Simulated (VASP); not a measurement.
# LiSe in VASP: a series of runs

One slab, LiSe, is run at these levels: PBE+D3(BJ); tasks: single point.

Everything below comes from runs of VASP 6.6.1. Logs are shortened: lines on timing, memory, paths and dates and some standing lists are left out, and cuts for length are marked.

### 1 Starting point

The cell holds a slab with vacuum, 4 atoms: a = 3.313 Å, b = 3.313 Å, c = 30.000 Å, α = 90.00°, β = 90.00°, γ = 90.00°.

The cell was built by a generator and needn't be a form met in nature.

### 2 Single point, PBE+D3(BJ)

The input, INCAR:

```
SYSTEM = LiSe
PREC = Accurate
ENCUT = 520
EDIFF = 1E-6
ISMEAR = 0
SIGMA = 0.1
LREAL = .FALSE.
LASPH = .TRUE.
NELM = 100
ALGO = Fast
ISIF = 2
LWAVE = .FALSE.
LCHARG = .FALSE.
LDIPOL = .TRUE.
IDIPOL = 3
DIPOL = 0.5 0.5 0.500
GGA = PE
IVDW = 12
NBANDS = 17
```

The input, KPOINTS:

```
Automatic mesh
0
G
  12 12 1
  0 0 0
```

The input, POSCAR:

```
LiSe
1.0
    3.3134800430      0.0000000000      0.0000000000
    0.0000000000      3.3134800430      0.0000000000
    0.0000000000      0.0000000000     30.0000000000
Li Se
2 2
Direct
    0.0000000000      0.0000000000      0.5000000000
    0.5000000000      0.5000000000      0.5000000000
    0.0000000000      0.5000000000      0.5622094386
    0.5000000000      0.0000000000      0.4377905614
```

Potentials or basis: VASP PAW PBE potentials, release 64 (Li_sv, Se).

Launch:

```bash
$ cat potpaw_PBE.64/Li_sv/POTCAR potpaw_PBE.64/Se/POTCAR > POTCAR
$ mpirun -np 1 vasp_std > vasp.out
```

OUTCAR:

```text
SYSTEM = LiSe
   PREC = Accurate
   ENCUT = 520
   EDIFF = 1E-6
   ISMEAR = 0
   LREAL = .FALSE.
   LASPH = .TRUE.
   NELM = 100
   ISIF = 2
   GGA = PE
   IVDW = 12
 IVDW          = 12

 ion  position               nearest neighbor table
   1  0.000  0.000  0.500-   2 2.34   2 2.34   2 2.34   2 2.34   3 2.50   4 2.50   4 2.50   3 2.50

   2  0.500  0.500  0.500-   1 2.34   1 2.34   1 2.34   1 2.34   4 2.50   4 2.50   3 2.50   3 2.50

   3  0.000  0.500  0.562-   1 2.50   2 2.50   1 2.50   2 2.50
   4  0.500  0.000  0.438-   1 2.50   2 2.50   2 2.50   1 2.50

  LATTYP: Found a simple tetragonal cell.
 ALAT       =     3.3134800430
 C/A-ratio  =     9.0539250609

  Lattice vectors:

 A1 = (   3.3134800430,   0.0000000000,   0.0000000000)
 A2 = (   0.0000000000,   3.3134800430,   0.0000000000)
 A3 = (   0.0000000000,   0.0000000000,  30.0000000000)

Analysis of symmetry for initial positions (statically):
=====================================================================
 Subroutine PRICEL returns:
 Original cell was already a primitive cell.

 Routine SETGRP: Setting up the symmetry group for a
 simple tetragonal supercell.

 Subroutine GETGRP returns: Found 16 space group operations
 (whereof  8 operations were pure point group operations)
 out of a pool of 16 trial point group operations.

The static configuration has the point symmetry D_2d.
 The point group associated with its full space group is D_4h.

Analysis of symmetry for dynamics (positions and initial velocities):
=====================================================================
 Subroutine PRICEL returns:
 Original cell was already a primitive cell.

 Routine SETGRP: Setting up the symmetry group for a
 simple tetragonal supercell.

 Subroutine GETGRP returns: Found 16 space group operations
 (whereof  8 operations were pure point group operations)
 out of a pool of 16 trial point group operations.

The dynamic configuration has the point symmetry D_2d.
 The point group associated with its full space group is D_4h.

 Subroutine INISYM returns: Found 16 space group operations
 (whereof  8 operations are pure point group operations),
 and found     1 'primitive' translations

----------------------------------------------------------------------------------------

                                     Primitive cell

  volume of cell :     329.3745

  direct lattice vectors                    reciprocal lattice vectors
[... 100 lines left out ...]
   TEBEG  =    0.0;   TEEND  =   0.0 temperature during run
   PSTRESS=    0.0 pullay stress
   NELECT =      18.0000    total number of electrons
   NUPDOWN=      -1.0000    fix difference up-down
   EMIN   =  10.00;   EMAX   =-10.00  energy-range for DOS
   EFERMI =   0.00;   METHOD = LEGACY
   ISMEAR =     0;   SIGMA  =   0.10  broadening in eV -4-tet -1-fermi 0-gaus
   EFERMI_NEDOS =   21; number of points for ismear=-14 and -15
   IALGO  =     68    algorithm
   IMIX   =      4    mixing-type and parameters
     AMIX     =   0.40;   BMIX     =  1.00
     AMIX_MAG =   1.60;   BMIX_MAG =  1.00
  volume/ion in A,a.u.               =      82.34       555.68
  Fermi-wavevector in a.u.,A,eV,Ry     =   0.621254  1.173999  5.251253  0.385956
  Thomas-Fermi vector in A             =   1.680693
   LORBIT       =      0    0 simple, 1 ext, 2 COOP (PROOUT), +10 PAW based schemes
   GGA     = PE    functional components
   LHFCALC =     F    Hartree Fock is set to
   AEXX    =    0.0000 exact exchange contribution
   IVDW    =    12    specifies the selected vdW correction
   LEPSILON=     F    determine dielectric tensor
   LRPA    =     F    only Hartree local field effects (RPA)
 non-spin polarized calculation
 RMM-DIIS sequential band-by-band and
 Gauss-broadening in eV      SIGMA  =   0.10
  energy-cutoff  :      520.00
  volume of cell :      329.37
 maximum number of plane-waves:      8924
 NGX is ok and might be reduce to    28
   NGX = 13   NGY = 13   NGZ =111

 number of electron      17.9999987 magnetization

 dipolmoment           0.000000      0.000000     -0.000000 electrons x Angstroem

 Free energy of the ion-electron system (eV)
  ---------------------------------------------------
  ext. energy  EPLUGINS =         0.00000000
  ---------------------------------------------------
  free energy    TOTEN  =       -12.42425792 eV

  energy without entropy =      -12.41368093  energy(sigma->0) =      -12.41896942

 E-fermi :  -4.1381     XC(G=0):  -2.3708

 val. band max:       -4.2511102183   @ k =   0.3333   0.1667   0.0000
 cond. band min:      -4.1280516248   @ k =   0.5000   0.1667   0.0000
 fundamental gap:      0.1230585935
 Fermi energy:        -4.1380548392

 k-point     1 :       0.0000    0.0000    0.0000
  band No.  band energies     occupation
      1     -49.5946      2.00000
      2     -49.4076      2.00000
      3     -16.8804      2.00000
      4     -16.7973      2.00000
      5      -7.2484      2.00000
      6      -6.2029      2.00000
[... 457 lines left out ...]
      4     -15.5122      2.00000
      5      -7.0763      2.00000
      6      -6.9721      2.00000
[... 9 lines left out ...]
     16       4.5382      0.00000
     17       4.7186      0.00000

 [... further k-points ...]

------------------------ aborting loop because EDIFF is reached ----------------------------------------

 vacuum level on the upper side and lower side of the slab       (xc-potential included)        -0.008        -0.008

 Edisp (eV)   -0.92404

 E8    (eV) :    -0.4060

  FORCE on cell =-STRESS in cart. coord.  units (eV):
  Direction    XX          YY          ZZ          XY          YZ          ZX
  --------------------------------------------------------------------------------------
  -------------------------------------------------------------------------------------
  Total      -0.00066    -0.00066     0.01585     0.00000     0.00000     0.00000
  in kB      -0.00321    -0.00321     0.07710     0.00000     0.00000     0.00000
  external pressure =        0.02 kB  Pullay stress =        0.00 kB

 VOLUME and BASIS-vectors are now :
 -----------------------------------------------------------------------------
  energy-cutoff  :      520.00
  volume of cell :      329.37
      direct lattice vectors                 reciprocal lattice vectors
     3.313480043  0.000000000  0.000000000     0.301797502  0.000000000  0.000000000
     0.000000000  3.313480043  0.000000000     0.000000000  0.301797502  0.000000000
     0.000000000  0.000000000 30.000000000     0.000000000  0.000000000  0.033333333

 POSITION                                       TOTAL-FORCE (eV/Angst)
 -----------------------------------------------------------------------------------
      0.00000      0.00000     15.00000         0.000000      0.000000      0.000000
      1.65674      1.65674     15.00000        -0.000000     -0.000000      0.000000
      0.00000      1.65674     16.86628        -0.000000      0.000000      0.014257
      1.65674      0.00000     13.13372        -0.000000     -0.000000     -0.014257
 -----------------------------------------------------------------------------------
    total drift:                                0.000000      0.000000      0.000000

  FREE ENERGIE OF THE ION-ELECTRON SYSTEM (eV)
  ---------------------------------------------------
  free  energy   TOTEN  =       -13.3483029141 eV

  energy  without entropy=      -13.3377259203  energy(sigma->0) =      -13.34301442

 vacuum level on the upper side and lower side of the slab         1.830         1.830
```

Wall time 2.7 min (1 thread of Intel Xeon 6975P-C (Granite Rapids), shared host); peak memory 0.52 GiB.

What came out:

- Free energy: -13.3483 eV
- Largest force: 0.014 eV/Å
- Band gap on the k mesh: none (metal or under the smearing width)
- Dispersion energy per atom: -0.231 eV

Forces on the atoms (eV/Å):
```
Li   0.000  0.000  0.000
Li   0.000  0.000  0.000
Se   0.000  0.000  0.014
Se   0.000  0.000 -0.014
```

Levels at points of the mesh, in eV from the Fermi level:
| k point | band 4 | band 5 | band 6 | band 7 | band 8 | band 9 | band 10 | band 11 | band 12 | band 13 |
| --- | --- | --- | --- | --- | --- | --- | --- | --- | --- | --- |
| (0.00, 0.00, 0.00) | -12.66 | -3.11 | -2.06 | 0.35 | 0.35 | 0.92 | 0.92 | 4.45 | 5.27 | 5.68 |
| (0.50, 0.00, 0.00) | -11.87 | -3.87 | -3.87 | -1.80 | -1.80 | 1.34 | 1.34 | 4.41 | 4.41 | 7.84 |
| (0.50, 0.50, 0.00) | -11.10 | -2.70 | -2.70 | -2.67 | -2.67 | -1.57 | -1.57 | 3.37 | 3.37 | 7.46 |

Caveat: the cutoff is under 1.25 times the usual one of these potentials, so pressure, stress and relaxed cells hold a basis-set (Pulay) error.

### 3 Single point, PBE+D3(BJ)

This run uses another cell than the first one, of 112.07 Å³/atom, 1.361 times its volume.

The input, INCAR:

```
PREC = Accurate ; ENCUT = 520
EDIFF = 1E-6 ; ISMEAR = 0
SIGMA = 0.1 ; LREAL = F
LASPH = T ; NELM = 100
ALGO = Fast ; ISIF = 2
LWAVE = F ; LCHARG = F
LDIPOL = T ; IDIPOL = 3
DIPOL = 0.5 0.5 0.500 ; GGA = PE
IVDW = 12 ; NBANDS = 17
```

The input, KPOINTS:

```
Automatic mesh
0
Gamma
  12 12 1
```

The input, POSCAR:

```
LiSe
1.0
    3.8656000000      0.0000000000      0.0000000000
    0.0000000000      3.8656000000      0.0000000000
    0.0000000000      0.0000000000     30.0000000000
Li Se
2 2
Direct
    0.0000000000      0.0000000000      0.5000000000
    0.5000000000      0.5000000000      0.5000000000
    0.0000000000      0.5000000000      0.5483200000
    0.5000000000      0.0000000000      0.4516800000
```

Potentials or basis: VASP PAW PBE potentials, release 64 (Li_sv, Se).

Launch:

```bash
$ cat potpaw_PBE.64/Li_sv/POTCAR potpaw_PBE.64/Se/POTCAR > POTCAR
$ mpirun -np 1 vasp_std > vasp.out
```

OUTCAR:

```text
PREC = Accurate
   ENCUT = 520
   EDIFF = 1E-6
   ISMEAR = 0
   LREAL = F
   LASPH = T
   NELM = 100
   ISIF = 2
   GGA = PE
   IVDW = 12
 IVDW          = 12

 ion  position               nearest neighbor table
   1  0.000  0.000  0.500-   3 2.42   4 2.42   3 2.42   4 2.42
   2  0.500  0.500  0.500-   3 2.42   4 2.42   4 2.42   3 2.42
   3  0.000  0.500  0.548-   1 2.42   2 2.42   1 2.42   2 2.42
   4  0.500  0.000  0.452-   1 2.42   2 2.42   2 2.42   1 2.42

  LATTYP: Found a simple tetragonal cell.
 ALAT       =     3.8656000000
 C/A-ratio  =     7.7607615894

  Lattice vectors:

 A1 = (   3.8656000000,   0.0000000000,   0.0000000000)
 A2 = (   0.0000000000,   3.8656000000,   0.0000000000)
 A3 = (   0.0000000000,   0.0000000000,  30.0000000000)

Analysis of symmetry for initial positions (statically):
=====================================================================
 Subroutine PRICEL returns:
 Original cell was already a primitive cell.

 Routine SETGRP: Setting up the symmetry group for a
 simple tetragonal supercell.

 Subroutine GETGRP returns: Found 16 space group operations
 (whereof  8 operations were pure point group operations)
 out of a pool of 16 trial point group operations.

The static configuration has the point symmetry D_2d.
 The point group associated with its full space group is D_4h.

Analysis of symmetry for dynamics (positions and initial velocities):
=====================================================================
 Subroutine PRICEL returns:
 Original cell was already a primitive cell.

 Routine SETGRP: Setting up the symmetry group for a
 simple tetragonal supercell.

 Subroutine GETGRP returns: Found 16 space group operations
 (whereof  8 operations were pure point group operations)
 out of a pool of 16 trial point group operations.

The dynamic configuration has the point symmetry D_2d.
 The point group associated with its full space group is D_4h.

 Subroutine INISYM returns: Found 16 space group operations
 (whereof  8 operations are pure point group operations),
[... 129 lines left out ...]
   LEPSILON=     F    determine dielectric tensor
   LRPA    =     F    only Hartree local field effects (RPA)
 non-spin polarized calculation
 RMM-DIIS sequential band-by-band and
 Gauss-broadening in eV      SIGMA  =   0.10
  energy-cutoff  :      520.00
  volume of cell :      448.29
 maximum number of plane-waves:     12126
 NGX is ok and might be reduce to    30
   NGX = 15   NGY = 15   NGZ =111

 number of electron      18.0000001 magnetization

 dipolmoment           0.000000      0.000000      0.000000 electrons x Angstroem

 Free energy of the ion-electron system (eV)
  ---------------------------------------------------
  ext. energy  EPLUGINS =         0.00000000
  ---------------------------------------------------
  free energy    TOTEN  =       -11.94912995 eV

  energy without entropy =      -11.91732738  energy(sigma->0) =      -11.93322866

 E-fermi :  -5.3124     XC(G=0):  -1.9298

 val. band max:       -5.3316205012   @ k =   0.1667   0.1667   0.0000
 cond. band min:      -5.2929752186   @ k =   0.4167   0.0833   0.0000
 fundamental gap:      0.0386452826
 Fermi energy:        -5.3123692628

 k-point     1 :       0.0000    0.0000    0.0000
  band No.  band energies     occupation
      1     -49.3099      2.00000
      2     -49.2625      2.00000
      3     -16.8336      2.00000
      4     -16.4810      2.00000
      5      -6.8530      2.00000
      6      -5.8910      2.00000
[... 457 lines left out ...]
      4     -16.2535      2.00000
      5      -7.1025      2.00000
      6      -7.0089      2.00000
[... 9 lines left out ...]
     16       4.0027      0.00000
     17       4.5264      0.00000

 [... further k-points ...]

------------------------ aborting loop because EDIFF is reached ----------------------------------------

 vacuum level on the upper side and lower side of the slab       (xc-potential included)        -0.007        -0.007

 Edisp (eV)   -0.72477

 E8    (eV) :    -0.3202

  FORCE on cell =-STRESS in cart. coord.  units (eV):
  Direction    XX          YY          ZZ          XY          YZ          ZX
  --------------------------------------------------------------------------------------
  -------------------------------------------------------------------------------------
  Total       0.69104     0.69104     1.49757     0.00000     0.00000     0.00000
  in kB       2.46979     2.46979     5.35233     0.00000     0.00000     0.00000
  external pressure =        3.43 kB  Pullay stress =        0.00 kB

 VOLUME and BASIS-vectors are now :
 -----------------------------------------------------------------------------
  energy-cutoff  :      520.00
  volume of cell :      448.29
      direct lattice vectors                 reciprocal lattice vectors
     3.865600000  0.000000000  0.000000000     0.258692053  0.000000000  0.000000000
     0.000000000  3.865600000  0.000000000     0.000000000  0.258692053  0.000000000
     0.000000000  0.000000000 30.000000000     0.000000000  0.000000000  0.033333333

 POSITION                                       TOTAL-FORCE (eV/Angst)
 -----------------------------------------------------------------------------------
      0.00000      0.00000     15.00000         0.000000      0.000000      0.000000
      1.93280      1.93280     15.00000         0.000000      0.000000      0.000000
      0.00000      1.93280     16.44960         0.000000     -0.000000      0.527918
      1.93280      0.00000     13.55040         0.000000      0.000000     -0.527918
 -----------------------------------------------------------------------------------
    total drift:                                0.000000      0.000000     -0.000000

  FREE ENERGIE OF THE ION-ELECTRON SYSTEM (eV)
  ---------------------------------------------------
  free  energy   TOTEN  =       -12.6739002596 eV

  energy  without entropy=      -12.6420976850  energy(sigma->0) =      -12.65799897

 vacuum level on the upper side and lower side of the slab         1.321         1.321
```

OSZICAR:

```text
N       E                     dE             d eps       ncg     rms          rms(c)
DAV:   1     0.127471461788E+03    0.12747E+03   -0.63123E+03   992   0.733E+02
DAV:   2     0.121992173424E+02   -0.11527E+03   -0.10908E+03  1352   0.160E+02
DAV:   3    -0.697220320721E+01   -0.19171E+02   -0.18854E+02  1077   0.651E+01
[... 14 lines left out ...]
RMM:  18    -0.119491019778E+02   -0.19931E-04   -0.25624E-05  1535   0.215E-02    0.786E-04
RMM:  19    -0.119491206185E+02   -0.18641E-04   -0.13389E-05  1478   0.164E-02    0.494E-04
RMM:  20    -0.119491265190E+02   -0.59005E-05   -0.65896E-06  1315   0.127E-02    0.229E-04
RMM:  21    -0.119491292885E+02   -0.27695E-05   -0.39095E-06  1289   0.111E-02    0.166E-04
RMM:  22    -0.119491299512E+02   -0.66265E-06   -0.14395E-06  1157   0.987E-03
   1 F= -.12673900E+02 E0= -.12657999E+02  d E =-.318026E-01
```

Wall time 3.6 min (1 thread of Intel Xeon 6975P-C (Granite Rapids), shared host); peak memory 0.56 GiB.

Results:

```yaml
Free_energy: -12.6739 eV
Largest_force: 0.528 eV/Å
Band_gap_on_the_k_mesh: none (metal or under the smearing width)
Dispersion_energy_per_atom: -0.181 eV
```

Forces in eV/Å, atoms in the order of the input:
```
Li   0.000  0.000  0.000
Li   0.000  0.000  0.000
Se   0.000  0.000  0.528
Se   0.000  0.000 -0.528
```

Caveat: the cutoff is under 1.25 times the usual one of these potentials, so pressure, stress and relaxed cells hold a basis-set (Pulay) error.

### 4 Single point, PBE+D3(BJ)

This run uses another cell than the first one, of 85.82 Å³/atom, 1.042 times its volume.

The input, INCAR:

```
  PREC = Accurate
  ENCUT = 520
  EDIFF = 1E-7
  ISMEAR = 0
  SIGMA = 0.1
  LREAL = False
  LASPH = True
  NELM = 100
  ALGO = Fast
  ISIF = 2
  LWAVE = False
  LCHARG = False
  LDIPOL = True
  IDIPOL = 3
  DIPOL = 0.5 0.5 0.480
  GGA = PE
  IVDW = 12
  NBANDS = 17
```

KPOINTS is that of step 3.

The input, POSCAR:

```
LiSe
1.0
    3.3134800430      0.0000000000      0.0000000000
    0.0000000000      3.3134800430      0.0000000000
    0.0000000000      0.0000000000     31.2651326320
Li Se
2 2
Direct
    0.0000000000      0.0000000000      0.4797676753
    0.5000000000      0.5000000000      0.4797676753
    0.0000000000      0.5000000000      0.5394598307
    0.5000000000      0.0000000000      0.4200755198
```

Launch:

```bash
$ cat potpaw_PBE.64/Li_sv/POTCAR potpaw_PBE.64/Se/POTCAR > POTCAR
$ mpirun -np 1 vasp_std > vasp.out
```

Run time: 3.3 min. Hardware: 1 thread of Intel Xeon 6975P-C (Granite Rapids), shared host; peak memory 0.51 GiB.

Results (log left out):

| Item | Value |
| --- | --- |
| Free energy | -13.3483 eV |
| Largest force | 0.015 eV/Å |
| Band gap on the k mesh | none (metal or under the smearing width) |
| Dispersion energy per atom | -0.231 eV |

Forces on the atoms (eV/Å):
```
Li   0.000  0.000  0.000
Li   0.000  0.000  0.000
Se   0.000  0.000  0.015
Se   0.000  0.000 -0.015
```

Levels at points of the mesh, in eV from the Fermi level:
```csv
k point,band 4,band 5,band 6,band 7,band 8,band 9,band 10,band 11,band 12,band 13
"(0.00, 0.00, 0.00)",-12.66,-3.11,-2.06,0.35,0.35,0.92,0.92,4.45,5.27,5.68
"(0.50, 0.00, 0.00)",-11.87,-3.87,-3.87,-1.80,-1.80,1.34,1.34,4.41,4.41,7.84
"(0.50, 0.50, 0.00)",-11.10,-2.70,-2.70,-2.67,-2.67,-1.57,-1.57,3.37,3.37,7.46
```

Caveat: the cutoff is under 1.25 times the usual one of these potentials, so pressure, stress and relaxed cells hold a basis-set (Pulay) error.

### 5 The runs side by side

```csv
cell,further INCAR settings,gap on the mesh (eV),largest force (eV/Å)
"P4/nmm, 82.34 Å³/atom",ALGO = Fast; EDIFF = 1e-06; NBANDS = 17,none,0.01
"P4/nmm, 112.07 Å³/atom",ALGO = Fast; EDIFF = 1e-06; NBANDS = 17,none,0.53
"P4/nmm, 85.82 Å³/atom",ALGO = Fast; EDIFF = 1e-07; NBANDS = 17,none,0.01
```

Alike in all rows: task single point; level PBE+D3(BJ); potentials or basis VASP PAW PBE potentials, release 64 (Li_sv, Se); no spin polarisation; k mesh 12 × 12 × 1; cutoff (eV) 520; smearing gaussian 0.1 eV.

Every run on the cell as given and a fine mesh finds a metal.

Caveats: the cutoff is under 1.25 times the usual one of these potentials, so pressure, stress and relaxed cells hold a basis-set (Pulay) error.

Total energies depend on the potentials used, so only differences within one code and one set of settings carry meaning.
